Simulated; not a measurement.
# TiS2: band gap under strain

How does strain move the band edges of TiS2 (CdI2 type), and do the functionals agree on it? States: -0.3 % equal strain in all directions; -5.0 % shear in the xy plane; +4.6 % biaxial strain in x and y, z held.

The runs shown are made with an electronic-structure code. PAW datasets, plane waves. Calculated at 0 K for a non-magnetic cell.

## Step 1: The system as given

The unstrained cell was relaxed with r2SCAN+rVV10; in each strained cell the atoms were relaxed again with r2SCAN+rVV10. Names of k-points are those of the unstrained zone, where strain can split equivalent points. First state: -0.3 % equal strain in all directions.

Space group P-3m1 (No. 164), trigonal; a = 3.399 Å, c = 5.720 Å in the conventional setting, 19.08 Å³ an atom. Around Ti lie 6 S at 2.42 Å; around S lie 3 Ti at 2.42 Å.

Coordinates:

```
CELL_PARAMETERS angstrom
3.39935 0.00000 0.00000
-1.69967 2.94392 0.00000
0.00000 0.00000 5.71978
ATOMIC_POSITIONS crystal
Ti 0.00000 0.00000 0.00000
S 0.33333 0.66667 0.24635
S 0.66667 0.33333 0.75365
```

## Step 2: -0.3 % equal strain in all directions: PBE

The input, input.yaml:

```yaml
crystal:
  lattice:
    - [3.3993465478, 0.0, 0.0]
    - [-1.6996732739, 2.9439204666, 0.0]
    - [0.0, 0.0, 5.7197824304]
  atoms:
    - { symbol: Ti, position: [0.0, 0.0, 0.0] }
    - { symbol: S, position: [0.3333333333, 0.6666666667, 0.2463517695] }
    - { symbol: S, position: [0.6666666667, 0.3333333333, 0.7536482305] }
kpoints:
  mp_grid: { grid: [12, 12, 4] }
  band_path:
    path:
      - [0.0, 0.0, 0.0]
      - [0.5, 0.0, 0.0]
      - [0.3333333333, 0.3333333333, 0.0]
      - [0.0, 0.0, 0.5]
      - [0.5, 0.0, 0.5]
      - [0.3333333333, 0.3333333333, 0.5]
      - [0.0, 0.5, 0.5]
    npoints: 1
hamiltonian:
  xc: pbe
scf:
  occupations: { method: fermi_dirac, width: 0.02 }
  n_extra_bands: 4
output:
  forces: true
  stress: true
  eigenvalues: true
  write_density: true
  write_potential: true
  elf: true
  volumetric_format: npy
```

Launch:

```console
> dft run input.yaml --threads 4 --pin off --max-ram 3686MiB --backend cpu --events-out ev --progress --plain --runs-dir out
```

Output:

```text
Warning: RAYON_NUM_THREADS=4 ignored (pool sized by the plan → 4); use --threads N
scf.n_extra_bands = 4 over 12 filled bands (N_el = 24.0): the run solves 16 bands
Engine: dft, aarch64-unknown-linux-gnu
Pseudopotentials: kind: paw
Pseudopotential: Ti, paw, valence charge 12, recommended cutoff 420 eV (normal), Ti.paw
Pseudopotential: S, paw, valence charge 6, recommended cutoff 420 eV (normal), S.paw
Functional definition: PBE
  parameter kappa = 0.804
  parameter beta = 0.06672455060314922
  exchange = pbe_x(kappa = kappa, mu = beta*pi^2/3)
  correlation = pbe_c(beta = beta)
Crystal: 3 atoms, lattice volume = 57.240 Å³
Basis set: ecut = 420 eV, 1123 PW (Γ), exchange–correlation on 48×48×80 points (8 copies of the dense FFT grid, shifted against one another)
Bands: 16, of which v1, the nominal top of the filled ones, is band 12 counted from 1 (11 counted from 0)
Symmetry: 12 space group operations
Space group: P-3m1 (ITA 164), of the structure as read, at distance tolerance 3.9e-5 Å
k-points: 69 of 576
Non-local potential: Ti, projectors of the file, l = 0: 3, l = 1: 2, l = 2: 3, l = 3: 1
Non-local potential: S, projectors of the file, l = 0: 2, l = 1: 2, l = 2: 2
PAW form: soft (Blöchl's): semilocal exchange-correlation on the pseudo side does not see the compensation charge
PAW one-centre angular grid: Ti, 590 points (default); XC on 64 Gauss nodes
PAW one-centre angular grid: S, 110 points (default); XC on 64 Gauss nodes
Initial density: superposition of atomic densities (neutral atoms: chi_scale 0, normalization atom), corrected by the library's trained network
Initial wavefunctions: pseudopotential atomic-orbital guess
Functional: x = pbe(κ = 0.804, μ = 0.2195149727645171), c = pbe(β = 0.06672455060314922)
SCF iter   1: F=—  HF=-4307.668050 eV  |F-HF|=—  |Δ(HF+E_count)|=         —  Δρ=3.84e-3  dr2=1.47e-2  ethr=1.77e-3  ⟨swp⟩=5.6  Hψ=5986  notcnv=0
preconditioner: auto → none  [insulator: Δε(μ)=0.071 eV  Ē_g=7.075 eV  σ=0.020 eV  W_gap=0.68  n_scr=10 (ndim 8)  ℏωp=19.6 eV  f_vac=0.009  D(μ)=0.27/eV (n_scr^D=0)  ε∞_Penn≈8.7]
SCF iter   2: F=—  HF=-4307.666171 eV  |F-HF|=—  |Δ(HF+E_count)|=   1.88e-3  Δρ=1.46e-3  dr2=1.82e-3  ethr=6.11e-5  ⟨swp⟩=2.0  Hψ=1922  notcnv=0
SCF iter   3: F=—  HF=-4307.666227 eV  |F-HF|=—  |Δ(HF+E_count)|=   5.54e-5  Δρ=2.51e-4  dr2=9.10e-5  ethr=7.59e-6  ⟨swp⟩=2.2  Hψ=1677  notcnv=0
SCF iter   4: F=—  HF=-4307.666214 eV  |F-HF|=—  |Δ(HF+E_count)|=   1.30e-5  Δρ=9.87e-5  dr2=2.71e-6  ethr=3.79e-7  ⟨swp⟩=2.0  Hψ=1522  notcnv=0
SCF iter   5: F=—  HF=-4307.666219 eV  |F-HF|=—  |Δ(HF+E_count)|=   5.68e-6  Δρ=1.15e-5  dr2=1.54e-7  ethr=1.13e-8  ⟨swp⟩=2.0  Hψ=1641  notcnv=0
SCF iter   6: F=-4307.666219 eV  HF=-4307.666219 eV  |F-HF|=2.36e-9  |Δ(HF+E_count)|=   4.90e-8  Δρ=1.75e-6  dr2=9.43e-10  ethr=4.17e-10  ⟨swp⟩=8.4  Hψ=6560  notcnv=0
SCF 1 converged in 6 iterations: F = -4307.666219 eV  dr2 = 9.43e-10
NSCF: frozen V_eff on 7 k-points
SCF converged after 6 iterations
Free energy (F): -4307.666219 eV
Harris-Foulkes:  -4307.666219 eV  (|F-HF|=2.36e-9)
Internal energy: -4307.665701 eV  (E = F + TS)
E sigma→0 (E₀):  -4307.665960 eV
Entropy (-TS):   -0.000518 eV (-0.173 meV/atom)
Fermi energy:    7.835441 eV
--- Per-component energies (eV) ---
  E_band       = -214.421095
  E_kinetic    = 486.057378
  E_local      = -1593.495103  (includes V_loc(G=0)·N_el)
  E_nonlocal   = 62.735452
  E_hartree    = 653.527276
  E_xc         = -292.732313
  E_vxc        = -298.187839  (∫ρ·V_xc dr)
  E_paw        = -2246.856590  (= ΣΔE_a)
  E_vpaw       = -178.586042  (= ΣTr[D̂ρ^β])
  E_aug_tail   = 0.000137  (compensation charges beyond the density's cutoff)
  E_ewald      = -1376.901938
  E_smearing   = -0.000518  (= −TS)
  E_closure    = 0.000000  (closes the sum)
  Σ components = -4307.666219   (vs F -4307.666219, Δ=0.00e0)
--- Forces (eV/Å), atoms counted from 1 ---
  atom   1  Ti     0.00000000     0.00000000     0.00000000
  atom   2  S      0.00000000    -0.00000000     0.11365230
  atom   3  S      0.00000000     0.00000000    -0.11365230
  max |Σ_I F_I| component: 1.39e-17 eV/Å
--- Stress (GPa, compression-positive) ---
        1.656679       0.000000       0.000000
        0.000000       1.656679      -0.000000
        0.000000       0.000000       2.832458
  P = ⅓ Tr σ = 2.0486 GPa (20.486 kbar)
--- Band table (eV; the first three rows and the last of 69) ---
  k-point 0: bands = ["-49.7753", "-26.0130", "-25.9623", "-25.9623", "-5.9756", "-4.2816", "2.4843", "4.9927", "4.9927", "7.7497", "7.9036", "7.9036", "8.3144", "8.3144", "8.7681", "11.3754"]
  k-point 1: bands = ["-49.7753", "-26.0130", "-25.9623", "-25.9623", "-5.8392", "-4.5232", "3.0328", "5.0117", "5.0117", "6.6294", "7.8237", "7.8237", "8.3068", "8.3068", "9.1910", "11.5117"]
  k-point 2: bands = ["-49.7753", "-26.0131", "-25.9623", "-25.9623", "-5.6389", "-4.8214", "3.9263", "5.0313", "5.0313", "5.4281", "7.7477", "7.7477", "8.2980", "8.2980", "9.3647", "11.6495"]
  k-point 68: bands = ["-49.7610", "-26.0557", "-26.0557", "-25.9826", "-4.0674", "-4.0674", "3.4093", "3.4093", "3.9475", "4.8245", "5.6047", "5.6047", "8.9999", "9.3361", "9.3361", "11.4994"]
```

It took 1.2 s on 4 threads of Arm Neoverse V1, shared host; peak memory 0.37 GiB.

At the PBE level the bands overlap by 0.12 eV: a metal or semimetal.

Band energies at the special points (eV, zero at the top of v, the last band that the electrons fill by count):

| point | v−1 | v | c | c+1 |
| --- | --- | --- | --- | --- |
| Γ | 0.00 | 0.00 | 0.41 | 0.41 |
| M | -2.68 | -1.66 | 0.15 | 1.47 |
| K | -2.71 | -2.45 | 1.08 | 1.74 |
| A | -0.16 | -0.16 | 0.39 | 0.39 |
| L | -1.37 | -1.36 | -0.12 | 1.46 |
| H | -2.30 | -2.30 | 1.10 | 1.43 |

Density in a lattice plane of the grid's cell (edges 3.40 and 5.72 Å, at 0.000 of the third edge), which holds Ti.

Ten even steps from '0' (0.01 e/Å³) to '9' (10.12 e/Å³):
```
87410000000147
33100000000013
00000000000000
00000000000000
00000000000000
00000000000000
00000000000000
00000000000000
00000000000000
00000000000000
00000000000000
00000000000000
00000000000000
00000000000000
00000000000000
00000000000000
00000000000000
33100000000013
87410000000147
99510000000159
```
Columns run along the first of these edges and rows up along the second, over one cell in 14 and 20 even steps from the bottom left corner. Atoms in the plane (fractional): Ti at (0.00, 0.00).

ELF in the same plane.

Values, 12 rows by 8 columns:
```
0.53 0.60 0.19 0.34 0.50 0.34 0.19 0.60
0.12 0.11 0.35 0.71 0.76 0.71 0.35 0.11
0.06 0.17 0.58 0.78 0.80 0.78 0.58 0.17
0.06 0.13 0.45 0.71 0.76 0.71 0.45 0.13
0.02 0.04 0.15 0.34 0.42 0.34 0.15 0.04
0.01 0.01 0.03 0.05 0.06 0.05 0.03 0.01
0.02 0.04 0.15 0.34 0.42 0.34 0.15 0.04
0.06 0.13 0.45 0.71 0.76 0.71 0.45 0.13
0.06 0.17 0.58 0.78 0.80 0.78 0.58 0.17
0.12 0.11 0.35 0.71 0.76 0.71 0.35 0.11
0.53 0.60 0.19 0.34 0.50 0.34 0.19 0.60
0.00 0.51 0.29 0.11 0.22 0.11 0.29 0.51
```
Columns run along the first of these edges and rows up along the second, over one cell in 8 and 12 even steps from the bottom left corner. Atoms in the plane (fractional): Ti at (0.00, 0.00).

Both are smooth fields of the valence electrons: close to the nuclei they are not physical.

Maxima of ELF outside the ion cores: 0.92 beside S, off the lines to its neighbours, 0.8 Å from S; 0.87 on the S–Ti line, 0.8 Å from S.

## Step 3: -0.3 % equal strain in all directions: r2SCAN

input.yaml, as its differences from that of step 2:

```diff
@@ -22,3 +22,3 @@
 hamiltonian:
-  xc: pbe
+  xc: r2scan
 scf:
@@ -30,5 +30 @@
   eigenvalues: true
-  write_density: true
-  write_potential: true
-  elf: true
-  volumetric_format: npy
```

Launch:

```console
> dft run input.yaml --threads 4 --pin off --max-ram 3686MiB --backend cpu --events-out ev --progress --plain --runs-dir out
```

Output (excerpt; [...] marks lines left out):

```text
Warning: RAYON_NUM_THREADS=4 ignored (pool sized by the plan → 4); use --threads N
scf.n_extra_bands = 4 over 12 filled bands (N_el = 24.0): the run solves 16 bands
[...]
[... 1 set-up line as earlier in the session ...]
Pseudopotential: Ti, paw, valence charge 12, recommended cutoff 500 eV (meta_gga), Ti.paw
Pseudopotential: S, paw, valence charge 6, recommended cutoff 500 eV (meta_gga), S.paw
Functional definition: r2SCAN
[...]
Crystal: 3 atoms, lattice volume = 57.240 Å³
Basis set: ecut = 500 eV, 1449 PW (Γ), exchange–correlation on 100×100×180 points (64 copies of the dense FFT grid, shifted against one another)
Bands: 16, of which v1, the nominal top of the filled ones, is band 12 counted from 1 (11 counted from 0)
[... 2 set-up lines as earlier in the session ...]
k-points: 69 of 576
[...]
SCF iter   9: F=-4320.496217 eV  HF=-4320.496217 eV  |F-HF|=6.44e-8  |Δ(HF+E_count)|=   1.59e-8  Δρ=8.23e-6  dr2=7.21e-8  dr2_τ=1.96e-9  ethr=1.79e-10  ⟨swp⟩=1.8  Hψ=3430  notcnv=0
[...]
NSCF: frozen V_eff on 7 k-points
SCF converged after 9 iterations
Free energy (F): -4320.496217 eV
[...]
E sigma→0 (E₀):  -4320.496167 eV
Entropy (-TS):   -0.000100 eV (-0.033 meV/atom)
Fermi energy:    7.763084 eV
[...]
--- Forces (eV/Å), atoms counted from 1 ---
  atom   1  Ti     0.00000000     0.00000000     0.00000000
  atom   2  S     -0.00000000    -0.00000000    -0.04285002
  atom   3  S      0.00000000     0.00000000     0.04285002
[...]
--- Stress (GPa, compression-positive) ---
        1.634525       0.000000       0.000000
        0.000000       1.634525      -0.000000
        0.000000       0.000000       1.217723
  P = ⅓ Tr σ = 1.4956 GPa (14.956 kbar)
--- Band table (eV; the first three rows and the last of 69) ---
  k-point 0: bands = ["-52.3967", "-27.5625", "-27.5114", "-27.5114", "-6.7626", "-4.9971", "2.1598", "4.6627", "4.6627", "7.5665", "7.7178", "7.7178", "8.3211", "8.3211", "8.8369", "11.4028"]
[...]
```

Run time: 3.6 s. Hardware: 4 threads of Arm Neoverse V1, shared host; peak memory 0.5 GiB.

r2SCAN gives an indirect gap of 0.10 eV, from Γ to L; the least direct gap is 0.60 eV.

Stress along x, y, z: 1.63, 1.63, 1.22 GPa (compression positive).

## Step 4: -0.3 % equal strain in all directions: HSE06

input.yaml, as its differences from that of step 3:

```diff
@@ -10,3 +10,3 @@
 kpoints:
-  mp_grid: { grid: [12, 12, 4] }
+  mp_grid: { grid: [6, 6, 4] }
   band_path:
@@ -22,3 +22,3 @@
 hamiltonian:
-  xc: r2scan
+  xc: hse06
 scf:
```

Launch:

```console
> dft run input.yaml --threads 4 --pin off --max-ram 3686MiB --backend cpu --events-out ev --progress --plain --runs-dir out
```

Output (excerpt; [...] marks lines left out):

```text
Warning: output.stress: scf.convergence.dr2_threshold = 1e-7 eV (the SCF's general default) is looser than the 3e-10 eV advised for a printed stress (1e-10 eV for each atom of the cell: 3). What an SCF threshold leaves in a stress goes as its square root, and in the free energy as the [...]
Warning: output.stress: scf.exx.energy_threshold = 1e-6 eV is looser than the 3e-8 eV advised for a stress under a hybrid functional (1e-8 eV for each atom of the cell: 3). Every SCF of the exchange loop can meet its threshold on dr2 while the loop round them stops early: no threshold on [...]
Warning: RAYON_NUM_THREADS=4 ignored (pool sized by the plan → 4); use --threads N
scf.n_extra_bands = 4 over 12 filled bands (N_el = 24.0): the run solves 16 bands
[...]
[... 3 set-up lines as earlier in the session ...]
Functional definition: HSE06
[...]
Crystal: 3 atoms, lattice volume = 57.240 Å³
Basis set: ecut = 420 eV, 1123 PW (Γ), exchange–correlation on 48×48×80 points (8 copies of the dense FFT grid, shifted against one another)
[...]
hybrid outer 2: dexx = +4.576e-6 eV, tail = 2.56e-8 eV, Δε = 6.72e-3 eV (about 1.43e-4 eV left of the loop's levels), ΔF = 7.71e-3 eV/Å (tail 8.67e-4)
NSCF: frozen V_eff on 7 k-points
hybrid SCF converged: 2 outer / 21 inner (+9 warm-up), last move |dexx| = 4.58e-6 eV, tail = 2.56e-8 eV
Stability not checked: this state was not tested for a lower state beside it, because the functional holds exact exchange (a hybrid, or Hartree-Fock), whose exchange loop this test does not read (fock_operator; see scf.lower_state_search)
Free energy (F): -4308.371901 eV
Frozen-core exchange: fock
[...]
E sigma→0 (E₀):  -4308.371901 eV
Entropy (-TS):   -0.000000 eV (-0.000 meV/atom)
Fermi energy:    7.816136 eV
[...]
--- Forces (eV/Å), atoms counted from 1 ---
  atom   1  Ti     0.00000000     0.00000000     0.00000000
  atom   2  S      0.00000000    -0.00000000    -0.23873514
  atom   3  S      0.00000000     0.00000000     0.23873514
[...]
--- Stress (GPa, compression-positive) ---
        0.560590       0.000000       0.000000
        0.000000       0.560590       0.000000
        0.000000       0.000000       0.447336
  P = ⅓ Tr σ = 0.5228 GPa (5.228 kbar)
--- Band table (eV; the first three rows and the last of 24) ---
  k-point 0: bands = ["-55.0498", "-29.6449", "-29.5750", "-29.5750", "-7.9039", "-6.0037", "1.4346", "4.1441", "4.1441", "7.3398", "7.5385", "7.5385", "8.6786", "8.6786", "9.2835", "11.8252"]
[...]
```

It took 35 s on 4 threads of Arm Neoverse V1, shared host; peak memory 1.4 GiB.

Gap with HSE06: 0.56 eV, valence top at Γ, conduction bottom at L. Least direct gap: 1.14 eV.

## Step 5: -5.0 % shear in the xy plane: PBE

The symmetry is P-1 (No. 2, triclinic); a = 3.338 Å, b = 3.412 Å, c = 5.739 Å, α = 90.0°, β = 90.0°, γ = 117.9° in the conventional setting, 19.26 Å³ an atom. Around Ti lie 6 S at 2.40–2.44 Å; around S lie 3 Ti at 2.40–2.44 Å.

The input, input.yaml:

```yaml
crystal:
  lattice:
    - [3.4106015328, -0.0844123879, 0.0]
    - [-1.7784040388, 2.9958737636, 0.0]
    - [0.0, 0.0, 5.7387202071]
  atoms:
    - { symbol: Ti, position: [0.0, 0.0, 0.0] }
    - { symbol: S, position: [0.328212417, 0.6662456386, 0.2451290711] }
    - { symbol: S, position: [0.671787583, 0.3337543614, 0.7548709289] }
kpoints:
  mp_grid: { grid: [12, 12, 4] }
  band_path:
    path:
      - [0.0, 0.0, 0.0]
      - [0.5, 0.0, 0.0]
      - [0.3333333333, 0.3333333333, 0.0]
      - [0.0, 0.0, 0.5]
      - [0.5, 0.0, 0.5]
      - [0.3333333333, 0.3333333333, 0.5]
      - [0.5, 0.5, 0.5]
    npoints: 1
hamiltonian:
  xc: pbe
scf:
  occupations: { method: fermi_dirac, width: 0.02 }
  n_extra_bands: 4
output:
  forces: true
  stress: true
  eigenvalues: true
```

Launch:

```console
> dft run input.yaml --threads 4 --pin off --max-ram 3686MiB --backend cpu --events-out ev --progress --plain --runs-dir out
```

Output:

```text
Warning: RAYON_NUM_THREADS=4 ignored (pool sized by the plan → 4); use --threads N
scf.n_extra_bands = 4 over 12 filled bands (N_el = 24.0): the run solves 16 bands
[... 9 set-up lines as earlier in the session ...]
Crystal: 3 atoms, lattice volume = 57.775 Å³
Basis set: ecut = 420 eV, 1133 PW (Γ), exchange–correlation on 48×48×80 points (8 copies of the dense FFT grid, shifted against one another)
Bands: 16, of which v1, the nominal top of the filled ones, is band 12 counted from 1 (11 counted from 0)
Symmetry: 2 space group operations
Space group: P-1 (ITA 2), of the structure as read, at distance tolerance 3.9e-5 Å
k-points: 292 of 576
[... 8 set-up lines as earlier in the session ...]
SCF iter   1: F=—  HF=-4307.649359 eV  |F-HF|=—  |Δ(HF+E_count)|=         —  Δρ=3.59e-3  dr2=1.23e-2  ethr=1.77e-3  ⟨swp⟩=5.7  Hψ=25331  notcnv=0
preconditioner: auto → Kerker (q_TF=auto, 2.357 Å⁻¹)  [metal: Δε(μ)=0.023 eV  Ē_g=7.037 eV  σ=0.020 eV  W_gap=0.28  n_scr=14 (ndim 8)  ℏωp=19.5 eV  f_vac=0.012  D(μ)=0.22/eV (n_scr^D=0)]
SCF iter   2: F=—  HF=-4307.647955 eV  |F-HF|=—  |Δ(HF+E_count)|=   1.40e-3  Δρ=2.20e-3  dr2=3.13e-3  ethr=5.13e-5  ⟨swp⟩=2.1  Hψ=8317  notcnv=0
SCF iter   3: F=—  HF=-4307.647662 eV  |F-HF|=—  |Δ(HF+E_count)|=   2.92e-4  Δρ=8.22e-4  dr2=2.74e-4  ethr=1.30e-5  ⟨swp⟩=2.0  Hψ=6793  notcnv=0
SCF iter   4: F=—  HF=-4307.647814 eV  |F-HF|=—  |Δ(HF+E_count)|=   1.52e-4  Δρ=1.24e-4  dr2=1.96e-5  ethr=1.14e-6  ⟨swp⟩=2.0  Hψ=7271  notcnv=0
SCF iter   5: F=—  HF=-4307.647806 eV  |F-HF|=—  |Δ(HF+E_count)|=   8.51e-6  Δρ=3.46e-5  dr2=1.40e-6  ethr=8.16e-8  ⟨swp⟩=2.1  Hψ=6439  notcnv=0
SCF iter   6: F=—  HF=-4307.647806 eV  |F-HF|=—  |Δ(HF+E_count)|=   5.23e-7  Δρ=1.54e-5  dr2=3.63e-7  ethr=5.83e-9  ⟨swp⟩=2.9  Hψ=7262  notcnv=0
SCF iter   7: F=-4307.647806 eV  HF=-4307.647806 eV  |F-HF|=4.75e-9  |Δ(HF+E_count)|=   1.00e-7  Δρ=3.47e-6  dr2=2.25e-8  ethr=4.17e-10  ⟨swp⟩=4.2  Hψ=15387  notcnv=0
SCF 1 converged in 7 iterations: F = -4307.647806 eV  dr2 = 2.25e-8
NSCF: frozen V_eff on 7 k-points
SCF converged after 7 iterations
Free energy (F): -4307.647806 eV
Harris-Foulkes:  -4307.647806 eV  (|F-HF|=4.75e-9)
Internal energy: -4307.647510 eV  (E = F + TS)
E sigma→0 (E₀):  -4307.647658 eV
Entropy (-TS):   -0.000296 eV (-0.099 meV/atom)
Fermi energy:    7.722976 eV
--- Per-component energies (eV) ---
  E_band       = -217.220372
  E_kinetic    = 485.749135
  E_local      = -1606.383276  (includes V_loc(G=0)·N_el)
  E_nonlocal   = 62.733429
  E_hartree    = 658.625941
  E_xc         = -292.612179
  E_vxc        = -298.022845  (∫ρ·V_xc dr)
  E_paw        = -2246.832876  (= ΣΔE_a)
  E_vpaw       = -178.553652  (= ΣTr[D̂ρ^β])
  E_aug_tail   = 0.000130  (compensation charges beyond the density's cutoff)
  E_ewald      = -1368.927814
  E_smearing   = -0.000296  (= −TS)
  E_closure    = -0.000000  (closes the sum)
  Σ components = -4307.647806   (vs F -4307.647806, Δ=0.00e0)
--- Forces (eV/Å), atoms counted from 1 ---
  atom   1  Ti     0.00000000     0.00000000     0.00000000
  atom   2  S     -0.01225166    -0.00028299     0.09713052
  atom   3  S      0.01225166     0.00028299    -0.09713052
  max |Σ_I F_I| component: 0.00e0 eV/Å
--- Stress (GPa, compression-positive) ---
        1.061499       2.633579      -0.205973
        2.633579       1.142723      -0.017245
       -0.205973      -0.017245       2.551803
  P = ⅓ Tr σ = 1.5853 GPa (15.853 kbar)
--- Band table (eV; the first three rows and the last of 292) ---
  k-point 0: bands = ["-49.9128", "-26.1550", "-26.1066", "-26.0848", "-6.0649", "-4.3906", "2.4108", "4.7299", "5.0151", "7.5793", "7.6297", "7.9251", "8.0672", "8.2953", "8.6576", "11.1798"]
  k-point 1: bands = ["-49.9128", "-26.1550", "-26.1066", "-26.0848", "-5.9337", "-4.6224", "2.9462", "4.7475", "5.0338", "6.5178", "7.5281", "7.8440", "8.0613", "8.2925", "9.0583", "11.3060"]
  k-point 2: bands = ["-49.9128", "-26.1551", "-26.1066", "-26.0848", "-5.7444", "-4.9056", "3.8092", "4.7668", "5.0543", "5.3477", "7.4609", "7.7677", "8.0515", "8.2857", "9.2268", "11.4349"]
  k-point 291: bands = ["-49.9022", "-26.2323", "-26.1285", "-26.1077", "-4.5420", "-4.2409", "2.3432", "3.2395", "4.9035", "5.0873", "6.3460", "6.6740", "7.6219", "9.1669", "9.5567", "11.1889"]
```

It took 4.3 s on 4 threads of Arm Neoverse V1, shared host; peak memory 0.51 GiB.

With PBE the last filled band overlaps the next by 0.30 eV, so there is no gap.

Near the gap, in eV above the top of the last filled band v; c is the band after it:

```
point    v−1      v      c   c+1
    Γ  -0.30   0.00   0.14  0.37
    M  -2.63  -2.07   0.00  1.32
    K  -2.69  -2.58   0.89  1.50
    A  -0.46  -0.16   0.13  0.36
    L  -1.78  -1.45  -0.19  1.31
    H  -2.50  -2.36   0.91  1.24
```

[end of part 1 of 2]
